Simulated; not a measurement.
Calculated O-17 nuclear quadrupole resonance for SiO2 under strain

Cell: a structure deposited in the COD, relaxed with PBE at fixed cell and then changed (z compressed by 1 %, ions relaxed).

```cif
data_structure
_symmetry_space_group_name_H-M 'P 1'
_symmetry_Int_Tables_number 1
_cell_length_a 4.7750
_cell_length_b 4.7750
_cell_length_c 5.2516
_cell_angle_alpha 90.000
_cell_angle_beta 90.000
_cell_angle_gamma 120.000
_cell_volume 103.70
loop_
_atom_site_label
_atom_site_type_symbol
_atom_site_fract_x
_atom_site_fract_y
_atom_site_fract_z
_atom_site_occupancy
Si1 Si 0.45382 0.00000 0.83333 1
Si2 Si 0.00000 0.45382 0.16667 1
Si3 Si 0.54618 0.54618 0.50000 1
O4 O 0.40216 0.29210 0.73532 1
O5 O 0.29210 0.40216 0.26468 1
O6 O 0.70790 0.11005 0.06865 1
O7 O 0.59784 0.88995 0.59802 1
O8 O 0.88995 0.59784 0.40198 1
O9 O 0.11005 0.70790 0.93135 1
```

Sites (sets of like atoms) are named by element and the number of their first atom in this list.

The numbers come from a DFT calculation (PBE, plane waves and PAW, scalar-relativistic, 420 eV cutoff, Γ-centred 7×7×6 k-points, Fermi–Dirac smearing 0.02 eV).

O-17: I = 5/2, Q = -25.58 mb (year-2017 value). Static lattice, zero field.

(1) The simulated lines lie at 0.909, 1.57 MHz. What are |C_Q|, η and |V_zz| at O?

Answers

(1) For I = 5/2 and η = 0 the lines are 3|C_Q|/20 and twice that; η pulls their ratio below 2. Here |C_Q| = 5.35 MHz, η = 0.36 and |V_zz| = 8.64 × 10²¹ V/m². The calculation gives V_zz positive; the lines don't show the sign. The site has 2 Si at 1.62 Å, angle 134°.

At O V_zz runs parallel to the line that joins its two neighbours (within 1°).

At this changed cell the PBE pressure is 7 GPa.

Time and hardware: the run behind this (9 atoms in its input) took 7 s (wall time) on 4 threads of Intel Xeon Platinum 8488C (Sapphire Rapids), with a peak memory of 0.52 GiB. Command: `dft run input.yaml --threads 4 --pin off --max-ram 8192MiB --backend cpu --events-out ev --progress --plain --runs-dir out`. The host was shared, and the program was a development build.
